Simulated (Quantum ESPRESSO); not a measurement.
This Quantum ESPRESSO 7.5 run on ZrNi3 needs a look.

File pw.in:

```
&CONTROL
  calculation = 'scf'
  prefix = 'pwscf'
  outdir = './tmp'
  pseudo_dir = './pseudo'
  tprnfor = .true.
  tstress = .true.
  disk_io = 'low'
/
&SYSTEM
  ibrav = 0
  nat = 4
  ntyp = 4
  ecutwfc = 45
  ecutrho = 360
  nbnd = 47
  input_dft = 'pz'
  occupations = 'smearing'
  smearing = 'mp'
  degauss = 0.00999582
  nspin = 2
  starting_magnetization(1) = 0
  starting_magnetization(2) = -0.035
  starting_magnetization(3) = 0.0033
  starting_magnetization(4) = 0.0189
/
&ELECTRONS
  conv_thr = 1d-22
  electron_maxstep = 50
  mixing_beta = 0.3
/
ATOMIC_SPECIES
Zr    91.2240 zr_pbe_v1.uspp.F.UPF
Ni1   58.6934 ni_pbe_v1.4.uspp.F.UPF
Ni2   58.6934 ni_pbe_v1.4.uspp.F.UPF
Ni3   58.6934 ni_pbe_v1.4.uspp.F.UPF
CELL_PARAMETERS angstrom
   3.9197678600    0.0000000000    0.0000000000
  -1.9598839300    3.3946185500    0.0000000000
   0.0000000000    0.0000000000    4.5263969700
ATOMIC_POSITIONS crystal
Zr     0.0000000000    0.0000000000    0.5000000000
Ni1    0.3333333300    0.6666666700    0.0000000000
Ni2    0.6666666700    0.3333333300    0.0000000000
Ni3    0.0000000000    0.0000000000    0.0000000000
K_POINTS automatic
4 4 3 0 0 0
HUBBARD {ortho-atomic}
U Zr-4d 6.2
U Ni1-3d 6.2
U Ni2-3d 6.2
U Ni3-3d 6.2
```

Potentials or basis: GBRV 1.5 PBE.

Launch:

```bash
$ OMP_NUM_THREADS=1 pw.x -in pw.in > pw.out
```

pw.out:

```text
This program is part of the open-source Quantum ESPRESSO suite
     for quantum simulation of materials; please cite
         "P. Giannozzi et al., J. Phys.:Condens. Matter 21 395502 (2009);
         "P. Giannozzi et al., J. Phys.:Condens. Matter 29 465901 (2017);
         "P. Giannozzi et al., J. Chem. Phys. 152 154105 (2020);
     in publications or presentations arising from this work. More details at

     IMPORTANT: XC functional enforced from input :
     Exchange-correlation= PZ
                           (   1   1   0   0   0   0   0)
     Any further DFT definition will be discarded
     Please, verify this is what you really want

     Message from routine setup:
     using ibrav=0 with symmetry is DISCOURAGED, use correct ibrav instead

     G-vector sticks info
     --------------------
     sticks:   dense  smooth     PW     G-vecs:    dense   smooth      PW
     Sum        1369     673    199                47043    16561    2629

     Using Slab Decomposition

     bravais-lattice index     =            0
     lattice parameter (alat)  =       7.4073  a.u.
     unit-cell volume          =     406.4439 (a.u.)^3
[... 300 lines left out ...]
      -0.956  0.292  0.000  0.000 -0.000
      -0.000  0.000 -0.000  0.419  0.908
      -0.000  0.000 -0.000 -0.908  0.419
     occupation matrix ns (before diag.):
       0.772 -0.000 -0.000 -0.000 -0.000
      -0.000  0.736 -0.000  0.000  0.000
      -0.000 -0.000  0.736 -0.000 -0.000
      -0.000  0.000 -0.000  0.862  0.000
[... 101 lines left out ...]
     eigenvalues:
       0.206  0.206  0.280  0.280  0.286
     eigenvectors (columns):
       0.000 -0.000  0.000  0.000  1.000
       0.292 -0.956 -0.000  0.000 -0.000
       0.956  0.292 -0.000 -0.000 -0.000
       0.000  0.000  0.351  0.936 -0.000
       0.000  0.000 -0.936  0.351 -0.000
     occupation matrix ns (before diag.):
       0.286 -0.000 -0.000 -0.000 -0.000
      -0.000  0.206 -0.000  0.000  0.000
      -0.000 -0.000  0.206 -0.000 -0.000
      -0.000  0.000 -0.000  0.280  0.000
      -0.000  0.000 -0.000  0.000  0.280

     Number of occupied Hubbard levels =   17.4329

     negative rho (up, down):  3.192E-02 3.175E-02

     total energy              =   -1090.33248971 Ry
     estimated scf accuracy    <     119.91750169 Ry
[... 589 lines left out ...]
     total magnetization       =    -0.20 Bohr mag/cell
     absolute magnetization    =     0.32 Bohr mag/cell

     End of self-consistent calculation

     convergence NOT achieved after  50 iterations: stopping

=------------------------------------------------------------------------------=
   JOB DONE.
=------------------------------------------------------------------------------=
```

Diagnose the run.

No converged result was reached. The input holds a flaw that was put in on purpose: unreachable SCF threshold (conv_thr = 1e-22).

The Quantum ESPRESSO run behind this (4 atoms in its input) lasted 2.5 min of wall time on one thread of AMD EPYC 7R13 (Zen 3). The host was shared with other jobs, which can slow a run.
